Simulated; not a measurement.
**CoCl2 (R-3m): energies of magnetic orders**

The task here is to estimate one member of a computed series from the others.

Method: DFT PBE+U (U_eff = 3.3 eV on Co 3d), scalar-relativistic, plane waves, PAW.

The runs add the D3(BJ) dispersion term to the functional named.

**The system as given**

The structure is trigonal, space group R-3m (No. 166). Conventional cell: a = 3.568 Å, b = 3.568 Å, c = 17.220 Å, α = 90.00°, β = 90.00°, γ = 120.00°. Co (site symmetry -3m) is surrounded by 6 Cl at 2.45 Å. Cl (site symmetry 3m) has 3 Co at 2.45 Å as nearest neighbours.

Structure file:

```cif
data_structure
_symmetry_space_group_name_H-M 'P 1'
_symmetry_Int_Tables_number 1
_cell_length_a 6.0983
_cell_length_b 6.0983
_cell_length_c 6.0983
_cell_angle_alpha 34.020
_cell_angle_beta 34.020
_cell_angle_gamma 34.020
_cell_volume 63.28
loop_
_atom_site_label
_atom_site_type_symbol
_atom_site_fract_x
_atom_site_fract_y
_atom_site_fract_z
_atom_site_occupancy
Co1 Co 0.00000 0.00000 0.00000 1
Cl1 Cl 0.74393 0.74393 0.74393 1
Cl2 Cl 0.25607 0.25607 0.25607 1
```

An earlier run at PBE+U (U_eff = 3.3 eV on Co 3d) left this cell at 21.093 Å³/atom and 0.00 GPa (8×8×8 mesh).

The first run:

File input.yaml:

```yaml
crystal:
  lattice:
    - [1.7839737145, -1.0299777009, 11.4796745236]
    - [0.0, 2.0599554119, 11.4796745227]
    - [-1.7839737145, -1.0299777009, 11.4796745236]
  atoms:
    - { symbol: Co, position: [0.5, 0.5, -0.5], spin: 3.0 }
    - { symbol: Cl, position: [0.3719647761, 0.3719647761, 0.3719647761] }
    - { symbol: Cl, position: [0.1280352239, 0.1280352239, 0.1280352239] }
    - { symbol: Co, position: [1.0, 1.0, 0.0], spin: -3.0 }
    - { symbol: Cl, position: [0.8719647761, 0.8719647761, 0.8719647761] }
    - { symbol: Cl, position: [0.6280352239, 0.6280352239, 0.6280352239] }
basis:
  ecutwfc: 420
  ecutrho_ratio: 4
kpoints:
  mp_grid: { grid: [5, 5, 5] }
hamiltonian:
  xc: pbe
  hubbard: { sites: [{ species: Co, l: d, u_eff: 3.3 }] }
  dispersion: d3bj
scf:
  occupations: { method: gaussian, width: 0.05 }
output:
  forces: true
  stress: true
  eigenvalues: true
  populations: true
  hubbard: { sites: [{ species: Co, l: d }] }
magnetization:
  spin_polarized: true
```

Run with:

```sh
dft run input.yaml --threads 4 --pin off --max-ram 10240MiB --backend cpu --events-out ev --progress --plain --runs-dir out
```

Steps of the session up to this table: Coarse mesh, to find the state of the open shells; Antiferromagnetic, propagation vector (0, 0, 3/2); Antiferromagnetic, propagation vector (0, -1/2, 1/2); Antiferromagnetic, propagation vector (-1/2, 0, 1).

One of the session's tables, all rows but one given; the rest of the session is left out.

```
                                               order  above the lowest (meV/atom)  gap on the mesh (eV)
                                       ferromagnetic                          0.5                  2.52
   antiferromagnetic, propagation vector (0, 0, 3/2)                          0.0                  2.57
antiferromagnetic, propagation vector (0, -1/2, 1/2)                            ?                     ?
  antiferromagnetic, propagation vector (-1/2, 0, 1)                          1.8                  2.46
```

**Question.** Estimate the row for antiferromagnetic, propagation vector (0, -1/2, 1/2).

The run gave: above the lowest (meV/atom): 1.4; gap on the mesh (eV): 2.44. In the column «above the lowest (meV/atom)» it lies between ferromagnetic (0.5) and antiferromagnetic, propagation vector (-1/2, 0, 1) (1.8).

The first row is the run of the earlier session that started with parallel moments (-2428.9615 eV/atom).

The work goes on in this order: antiferromagnetic, propagation vector (0, 0, 3/2), the lowest.

Caveats from the session: Only these orders were tried, at zero temperature; the one found in experiment may not be among them. Warnings in the runs' records: stability check not made.

Cost: 8 of the runs behind this (inputs of 3 to 6 atoms) needed 5.8 to 23 s of wall time each (median 11 s), on 4 threads of Intel Xeon Platinum 8488C (Sapphire Rapids). Of these: PBE+U+D3(BJ) fixed-volume relaxation (3 atoms), 11 s; PBE+U+D3(BJ) single point (5 runs, 6 atoms), 5.8 to 15 s each; PBE+U+D3(BJ) cell relaxation (6 atoms), 23 s. The times give a sense of scale, and aren't a controlled comparison. The hosts were shared, and the program was a development build.
